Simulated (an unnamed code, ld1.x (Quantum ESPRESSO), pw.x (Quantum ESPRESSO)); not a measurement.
# From atom to crystal: TM potential for S

| Quantity | Value |
| --- | --- |
| Element | sulfur |
| Generator | ld1.x (Quantum ESPRESSO) 7.5 |
| Type | norm-conserving Troullier–Martins (Kleinman–Bylander form) |
| Functional | PBE |
| Relativity | scalar-relativistic |
| Frozen core | [Ne] |
| Valence charge | 6 |
| Reference configuration | 3s2 3p4 |
| Partial waves | 3s (bound): rc 1.50 bohr; 3p (bound): rc 1.80 bohr; 3d channel at 0.3 Ry: rc 1.70 bohr |
| Local potential | all-electron potential smoothed inside 1.60 bohr (lloc = -2) |
| Core correction | none |

Atomic tests: cutoffs needed: 35 Ry and 60 Ry (the cutoffs (Ry, on a coarse ladder) from which the occupation-weighted sum of valence levels, in a spherical-Bessel basis at the reference potential, stays within 10 and 1 mRy of its value at 400 Ry); ghost test: no extra level below or beside the all-electron valence levels (s, p, d, f tested) (spherical-Bessel basis up to 400 Ry, 20 bohr box); largest excitation error: +181 meV (all-electron minus pseudo) for 3s2 3p0, out of 7 test configurations.

Crystal test: fcc S in pw.x 7.5, no spin, 14³ k-points, Fermi–Dirac smearing 0.01 Ry, cutoffs 75/300 Ry. The reference is all-electron LAPW (unnamed code) with the same functional, mesh and smearing; V0 and B0 come from Birch–Murnaghan fits to the pressures at five volumes. Errors are pseudo minus all-electron; Δ is the rms difference of the E(V) curves that follow from these fits, minima aligned, over ±6 % about the mean V0. Mesh and smearing are coarse, so the numbers serve the comparison and aren't converged zero-temperature values; the lattice is a test structure that the element need not adopt.

```
V (Å³/atom)  P all-electron (GPa)  P pseudo (GPa)
     15.144                  4.26            4.15
     15.542                  1.94            1.84
     15.941                 -0.09           -0.19
     16.340                 -1.87           -1.96
     16.738                 -3.42           -3.52
```

All-electron: a0 = 3.994 Å (V0 = 15.92 Å³/atom), B0 = 76.3 GPa.

Pseudopotential: mean pressure error (GPa): -0.10; a0 (Å): 3.992; a0 error (%): -0.04; B0 error (%): +0.5; Δ (meV/atom): 0.3.

**Question.** At the middle volume, how do free energy and pressure move when the wave cutoff is lowered (ecutrho kept at four times it)?

**Answer.**

| cutoff (Ry) | shift of F (meV/atom) | shift of P (GPa) |
| --- | --- | --- |
| 34 | +140.2 | -1.27 |
| 45 | +57.2 | -2.00 |
| 60 | +3.4 | -0.37 |

Input at the middle volume:

```
&control
  calculation='scf', prefix='x', pseudo_dir='./', outdir='./tmp', tstress=.true., disk_io='none'
/
&system
  ibrav=0, nat=1, ntyp=1, ecutwfc=75, ecutrho=300, nbnd=10,
  occupations='smearing', smearing='fd', degauss=0.01
/
&electrons
  conv_thr=1e-09, mixing_beta=0.4, electron_maxstep=70
/
ATOMIC_SPECIES
S 1.0 S.UPF
CELL_PARAMETERS angstrom
  0.00000000 1.99753864 1.99753864
  1.99753864 0.00000000 1.99753864
  1.99753864 1.99753864 0.00000000
ATOMIC_POSITIONS crystal
S 0.0000 0.0000 0.0000
K_POINTS automatic
14 14 14 0 0 0
```

```bash
pw.x < S.scf.in > S.scf.out
```

Lines of the output:

```
Message from routine setup:
     using ibrav=0 with symmetry is DISCOURAGED, use correct ibrav instead
     lattice parameter (alat)  =       5.3384  a.u.
     unit-cell volume          =     107.5752 (a.u.)^3
     number of electrons       =         6.00
     number of Kohn-Sham states=           10
     kinetic-energy cutoff     =      75.0000  Ry
     charge density cutoff     =     300.0000  Ry
     scf convergence threshold =      1.0E-09
     Exchange-correlation= PBE
     number of k points=   104  Fermi-Dirac smearing, width (Ry)=  0.0100
     iteration #  1     ecut=    75.00 Ry     beta= 0.40
     total energy              =     -20.35999753 Ry
     estimated scf accuracy    <       0.00087758 Ry
     iteration #  2     ecut=    75.00 Ry     beta= 0.40
     total energy              =     -20.35998883 Ry
     estimated scf accuracy    <       0.00020536 Ry
     iteration #  3     ecut=    75.00 Ry     beta= 0.40
     total energy              =     -20.36001429 Ry
     estimated scf accuracy    <       0.00000322 Ry
     iteration #  4     ecut=    75.00 Ry     beta= 0.40
     total energy              =     -20.36001474 Ry
     estimated scf accuracy    <       0.00000003 Ry
     iteration #  5     ecut=    75.00 Ry     beta= 0.40
     total energy              =     -20.36001475 Ry
     estimated scf accuracy    <          3.5E-09 Ry
     iteration #  6     ecut=    75.00 Ry     beta= 0.40
     the Fermi energy is     8.9595 ev
!    total energy              =     -20.36001475 Ry
     estimated scf accuracy    <          5.2E-12 Ry
     smearing contrib. (-TS)   =      -0.00395464 Ry
     The total energy is F=E-TS. E is the sum of the following terms:
     one-electron contribution =       4.95127736 Ry
     hartree contribution      =       0.96577337 Ry
     xc contribution           =      -4.41036408 Ry
     ewald contribution        =     -21.86274677 Ry
     convergence has been achieved in   6 iterations
          total   stress  (Ry/bohr**3)                   (kbar)     P=       -1.89
     Message from routine punch:
     Nothing written, as per user request (disk_io='none')
```

The run at the middle volume (104 k-points, 6 iterations) took about 13 s on one core of a shared host (Neoverse-V1, 32 threads, 247 GiB, load 11).
